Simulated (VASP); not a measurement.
# GaN in VASP: single point with PBEsol+D3(BJ)

Aim: the single point of GaN with PBEsol+D3(BJ).

All numbers are computed with VASP 6.6.1; they aren't measurements. Logs are shortened: lines on timing, memory, paths and dates and some standing lists are left out, and cuts for length are marked.

## 1. The slab as given

The cell holds a slab with vacuum, 2 atoms: a = 3.151 Å, b = 3.151 Å, c = 21.340 Å, α = 90.00°, β = 90.00°, γ = 120.00°.

The cell was built by a generator and needn't be a form met in nature.

## 2. Single point, PBEsol+D3(BJ)

INCAR

```
SYSTEM = GaN
PREC = Accurate
ENCUT = 520
EDIFF = 1E-6
ISMEAR = 0
SIGMA = 0.04
LREAL = .False.
LASPH = .True.
NELM = 100
ALGO = Normal
ISIF = 2
LWAVE = .False.
LCHARG = .True.
LDIPOL = .True.
IDIPOL = 3
DIPOL = 0.5 0.5 0.654
GGA = PS
IVDW = 12
LELF = .True.
LVHAR = .True.
LVACPOTAV = .True.
NBANDS = 16
```

KPOINTS

```
regular mesh
0
Gamma
  12 12 1
  0 0 0
```

POSCAR

```
GaN
1.0
    3.1512655721      0.0000000000      0.0000000000
   -1.5756327861      2.7290760395      0.0000000000
    0.0000000000      0.0000000000     21.3400000000
Ga N
1 1
Direct
    0.3333333333      0.6666666667      0.6532612973
    0.6666666667      0.3333333333      0.6543860600
```

Potentials or basis: VASP PAW PBE potentials, release 64 (Ga_d, N).

Command:

```sh
cat potpaw_PBE.64/Ga_d/POTCAR potpaw_PBE.64/N/POTCAR > POTCAR
mpirun -np 1 vasp_std > vasp.out
```

OUTCAR:

```text
SYSTEM = GaN
   PREC = Accurate
   ENCUT = 520
   EDIFF = 1E-6
   ISMEAR = 0
   LREAL = .False.
   LASPH = .True.
   NELM = 100
   ISIF = 2
   GGA = PS
   IVDW = 12
 IVDW          = 12

 ion  position               nearest neighbor table
   1  0.333  0.667  0.653-   2 1.82   2 1.82   2 1.82
   2  0.667  0.333  0.654-   1 1.82   1 1.82   1 1.82

  LATTYP: Found a hexagonal cell.
 ALAT       =     3.1512655721
 C/A-ratio  =     6.7718824427

  Lattice vectors:

 A1 = (   3.1512655721,   0.0000000000,   0.0000000000)
 A2 = (  -1.5756327861,   2.7290760395,   0.0000000000)
 A3 = (   0.0000000000,   0.0000000000,  21.3400000000)

Analysis of symmetry for initial positions (statically):
=====================================================================
 Subroutine PRICEL returns:
 Original cell was already a primitive cell.

 Routine SETGRP: Setting up the symmetry group for a
 hexagonal supercell.

 Subroutine GETGRP returns: Found  6 space group operations
 (whereof  6 operations were pure point group operations)
 out of a pool of 24 trial point group operations.

The static configuration has the point symmetry C_3v.

Analysis of symmetry for dynamics (positions and initial velocities):
=====================================================================
 Subroutine PRICEL returns:
 Original cell was already a primitive cell.

 Routine SETGRP: Setting up the symmetry group for a
 hexagonal supercell.

 Subroutine GETGRP returns: Found  6 space group operations
 (whereof  6 operations were pure point group operations)
 out of a pool of 24 trial point group operations.

The dynamic configuration has the point symmetry C_3v.

 Subroutine INISYM returns: Found  6 space group operations
 (whereof  6 operations are pure point group operations),
 and found     1 'primitive' translations

----------------------------------------------------------------------------------------

                                     Primitive cell

  volume of cell :     183.5249

  direct lattice vectors                    reciprocal lattice vectors
     3.151265572  0.000000000  0.000000000     0.317332823  0.183212191  0.000000000
    -1.575632786  2.729076040  0.000000000     0.000000000  0.366424382  0.000000000
     0.000000000  0.000000000 21.340000000     0.000000000  0.000000000  0.046860356

  length of vectors
     3.151265572  3.151265572 21.340000000     0.366424382  0.366424382  0.046860356

  position of ions in fractional coordinates (direct lattice)
     0.333333333  0.666666667  0.653261297
     0.666666667  0.333333333  0.654386060

  ion indices of the primitive-cell ions
   primitive index   ion index
                 1           1
                 2           2

----------------------------------------------------------------------------------------

 KPOINTS: regular mesh

Automatic generation of k-mesh.
 Grid dimensions read from file:
 generate k-points for:   12   12    1

 Generating k-lattice:

  Cartesian coordinates                     Fractional coordinates (reciprocal lattice)
     0.026444402  0.015267683  0.000000000     0.083333333  0.000000000  0.000000000
     0.000000000  0.030535365  0.000000000     0.000000000  0.083333333  0.000000000
     0.000000000  0.000000000  0.046860356     0.000000000  0.000000000  1.000000000

  Length of vectors
     0.030535365  0.030535365  0.046860356

  Shift w.r.t. Gamma in fractional coordinates (k-lattice)
     0.000000000  0.000000000  0.000000000

 Subroutine IBZKPT returns following result:
 ===========================================

 Found     19 irreducible k-points:

 Following reciprocal coordinates:
            Coordinates               Weight
  0.000000  0.000000  0.000000      1.000000
  0.083333  0.000000  0.000000      6.000000
  0.166667  0.000000  0.000000      6.000000
  0.250000  0.000000  0.000000      6.000000
  0.333333  0.000000  0.000000      6.000000
  0.416667  0.000000  0.000000      6.000000
[... 11 lines left out ...]
  0.333333  0.250000  0.000000     12.000000
  0.333333  0.333333  0.000000      2.000000
   k-points           NKPTS =     19   k-points in BZ     NKDIM =     19   number of bands    NBANDS=     16
   number of dos      NEDOS =    301   number of ions     NIONS =      2
   total plane-waves  NPLWV =  92160
   dimension x,y,z NGX =    24 NGY =   24 NGZ =  160
   dimension x,y,z NGXF=    48 NGYF=   48 NGZF=  320
   ions per type =               1   1
   NGX,Y,Z   is equivalent  to a cutoff of  12.66, 12.66, 12.46 a.u.
   NGXF,Y,Z  is equivalent  to a cutoff of  25.32, 25.32, 24.93 a.u.
 SYSTEM =  GaN
   PREC   = accura    normal or accurate (medium, high low for compatibility)
   ISTART =      0    job   : 0-new  1-cont  2-samecut
   ICHARG =      2    charge: 1-file 2-atom 10-const
   ISPIN  =      1    spin polarized calculation?
   LNONCOLLINEAR =      F non collinear calculations
   LSORBIT =      F    spin-orbit coupling
   LASPH  =      T    aspherical Exc in radial PAW
   ENCUT  =  520.0 eV  38.22 Ry    6.18 a.u.   5.86  5.86 39.68*2*pi/ulx,y,z
   NELM   =    100;   NELMIN=  2; NELMDL= -5     # of ELM steps
   EDIFF  = 0.1E-05   stopping-criterion for ELM
   LREAL  =      F    real-space projection
   EDIFFG = 0.1E-04   stopping-criterion for IOM
   NSW    =      0    number of steps for IOM
   IBRION =     -1    ionic relax: 0-MD 1-quasi-New 2-CG
   NFREE  =      0    steps in history (QN), initial steepest desc. (CG)
   ISIF   =      2    stress and relaxation
   ISYM   =      2    0-nonsym 1-usesym 2-fastsym
   POTIM  = 0.5000    time-step for ionic-motion
   TEBEG  =    0.0;   TEEND  =   0.0 temperature during run
   PSTRESS=    0.0 pullay stress
   NELECT =      18.0000    total number of electrons
   NUPDOWN=      -1.0000    fix difference up-down
   EMIN   =  10.00;   EMAX   =-10.00  energy-range for DOS
   EFERMI =   0.00;   METHOD = LEGACY
   ISMEAR =     0;   SIGMA  =   0.04  broadening in eV -4-tet -1-fermi 0-gaus
   EFERMI_NEDOS =   21; number of points for ismear=-14 and -15
   IALGO  =     38    algorithm
   IMIX   =      4    mixing-type and parameters
     AMIX     =   0.40;   BMIX     =  1.00
     AMIX_MAG =   1.60;   BMIX_MAG =  1.00
  volume/ion in A,a.u.               =      91.76       619.24
  Fermi-wavevector in a.u.,A,eV,Ry     =   0.754977  1.426701  7.755198  0.569991
  Thomas-Fermi vector in A             =   1.852767
   LORBIT       =      0    0 simple, 1 ext, 2 COOP (PROOUT), +10 PAW based schemes
   GGA     = PS    functional components
   LHFCALC =     F    Hartree Fock is set to
   AEXX    =    0.0000 exact exchange contribution
   IVDW    =    12    specifies the selected vdW correction
   LEPSILON=     F    determine dielectric tensor
   LRPA    =     F    only Hartree local field effects (RPA)
 non-spin polarized calculation
 Gauss-broadening in eV      SIGMA  =   0.04
  energy-cutoff  :      520.00
  volume of cell :      183.52
 maximum number of plane-waves:      4986
 NGX is ok and might be reduce to    24
   NGX = 11   NGY = 11   NGZ = 79

 dipolmoment           0.000000      0.000000     -0.000000 electrons x Angstroem

 number of electron      18.0000006 magnetization

 dipolmoment           0.000000      0.000000      0.006993 electrons x Angstroem

 Free energy of the ion-electron system (eV)
  ---------------------------------------------------
  ext. energy  EPLUGINS =         0.00000000
  ---------------------------------------------------
  free energy    TOTEN  =       -12.24483553 eV

  energy without entropy =      -12.24483553  energy(sigma->0) =      -12.24483553

 E-fermi :  -3.8977     XC(G=0):  -2.1017

 val. band max:       -4.1149273667   @ k =   0.3333   0.3333   0.0000
 cond. band min:      -1.6115402141   @ k =   0.0000   0.0000   0.0000
 fundamental gap:      2.5033871526
 Fermi energy:        -3.8977073214

 k-point     1 :       0.0000    0.0000    0.0000
  band No.  band energies     occupation
      1     -19.5980      2.00000
      2     -17.4029      2.00000
      3     -17.4029      2.00000
      4     -17.0680      2.00000
      5     -17.0680      2.00000
      6     -16.4226      2.00000
[... 8 lines left out ...]
     15       3.0478      0.00000
     16       3.3983      0.00000

 k-point     2 :       0.0833    0.0000    0.0000
  band No.  band energies     occupation
      1     -19.5372      2.00000
      2     -17.4047      2.00000
      3     -17.3798      2.00000
      4     -17.0786      2.00000
      5     -17.0695      2.00000
      6     -16.3887      2.00000
[... 8 lines left out ...]
     15       3.2114      0.00000
     16       3.4699      0.00000

 k-point     3 :       0.1667    0.0000    0.0000
  band No.  band energies     occupation
      1     -19.3742      2.00000
      2     -17.4015      2.00000
      3     -17.3154      2.00000
      4     -17.1070      2.00000
      5     -17.0735      2.00000
      6     -16.2808      2.00000
[... 8 lines left out ...]
     15       3.6574      0.00000
     16       3.6818      0.00000

 k-point     4 :       0.2500    0.0000    0.0000
  band No.  band energies     occupation
      1     -19.1657      2.00000
      2     -17.3763      2.00000
      3     -17.2249      2.00000
      4     -17.1447      2.00000
      5     -17.0790      2.00000
      6     -16.0789      2.00000
[... 8 lines left out ...]
     15       4.0362      0.00000
     16       4.2225      0.00000
[... 229 lines left out ...]
 k-point    17 :       0.2500    0.2500    0.0000
  band No.  band energies     occupation
      1     -18.8132      2.00000
      2     -17.3348      2.00000
      3     -17.1940      2.00000
      4     -17.1138      2.00000
      5     -17.0521      2.00000
      6     -15.2113      2.00000
[... 8 lines left out ...]
     15       5.6973      0.00000
     16       5.7918      0.00000

 k-point    18 :       0.3333    0.2500    0.0000
  band No.  band energies     occupation
      1     -18.7597      2.00000
      2     -17.3175      2.00000
      3     -17.1985      2.00000
      4     -17.1239      2.00000
      5     -17.0395      2.00000
      6     -14.9260      2.00000
[... 8 lines left out ...]
     15       6.5893      0.00000
     16       6.6999      0.00000

 k-point    19 :       0.3333    0.3333    0.0000
  band No.  band energies     occupation
      1     -18.7373      2.00000
      2     -17.3182      2.00000
      3     -17.1955      2.00000
      4     -17.1323      2.00000
      5     -17.0397      2.00000
      6     -14.8061      2.00000
[... 8 lines left out ...]
     15       7.4168      0.00000
     16       7.7644      0.00000

------------------------ aborting loop because EDIFF is reached ----------------------------------------

 Edisp (eV)   -0.13361

 E8    (eV) :    -0.0872

  FORCE on cell =-STRESS in cart. coord.  units (eV):
  Direction    XX          YY          ZZ          XY          YZ          ZX
  --------------------------------------------------------------------------------------
  -------------------------------------------------------------------------------------
  Total       0.89624     0.89624    -0.01854    -0.00000     0.00000     0.00000
  in kB       7.82417     7.82417    -0.16182    -0.00000     0.00000     0.00000
  external pressure =        5.16 kB  Pullay stress =        0.00 kB

 VOLUME and BASIS-vectors are now :
 -----------------------------------------------------------------------------
  energy-cutoff  :      520.00
  volume of cell :      183.52
      direct lattice vectors                 reciprocal lattice vectors
     3.151265572  0.000000000  0.000000000     0.317332823  0.183212191  0.000000000
    -1.575632786  2.729076040  0.000000000     0.000000000  0.366424382  0.000000000
     0.000000000  0.000000000 21.340000000     0.000000000  0.000000000  0.046860356

 POSITION                                       TOTAL-FORCE (eV/Angst)
 -----------------------------------------------------------------------------------
     -0.00000      1.81938     13.94060         0.000000      0.000000      0.086681
      1.57563      0.90969     13.96460        -0.000000      0.000000     -0.086681
 -----------------------------------------------------------------------------------
    total drift:                                0.000005     -0.000002      0.000444

  FREE ENERGIE OF THE ION-ELECTRON SYSTEM (eV)
  ---------------------------------------------------
  free  energy   TOTEN  =       -12.3784465722 eV

  energy  without entropy=      -12.3784465722  energy(sigma->0) =      -12.37844657

 vacuum level on the upper side and lower side of the slab         1.336         1.189
```

It took 40 s on 1 thread of Intel Xeon 6975P-C (Granite Rapids), shared host; peak memory 0.3 GiB.

What came out:

| Item | Value |
| --- | --- |
| Free energy | -12.3784 eV |
| Largest force | 0.087 eV/Å |
| Band gap on the k mesh | 2.50 eV, indirect (least direct gap 2.68 eV) |
| Dispersion energy per atom | -0.067 eV |
| Ionisation potential of the upper face | 5.45 eV |

Forces on the atoms (eV/Å):
```
Ga   0.000  0.000  0.087
N    0.000  0.000 -0.087
```

Levels at points of the mesh, in eV from the valence-band top:
| k point | band 7 | band 8 | band 9 | band 10 | band 11 | band 12 |
| --- | --- | --- | --- | --- | --- | --- |
| (0.00, 0.00, 0.00) | -2.78 | -0.17 | -0.17 | 2.50 | 4.93 | 5.25 |
| (0.50, 0.00, 0.00) | -6.26 | -2.13 | -0.37 | 4.84 | 5.59 | 8.52 |

Caveat: the PAW data sets were made with another functional, which shifts forces and pressure a little.
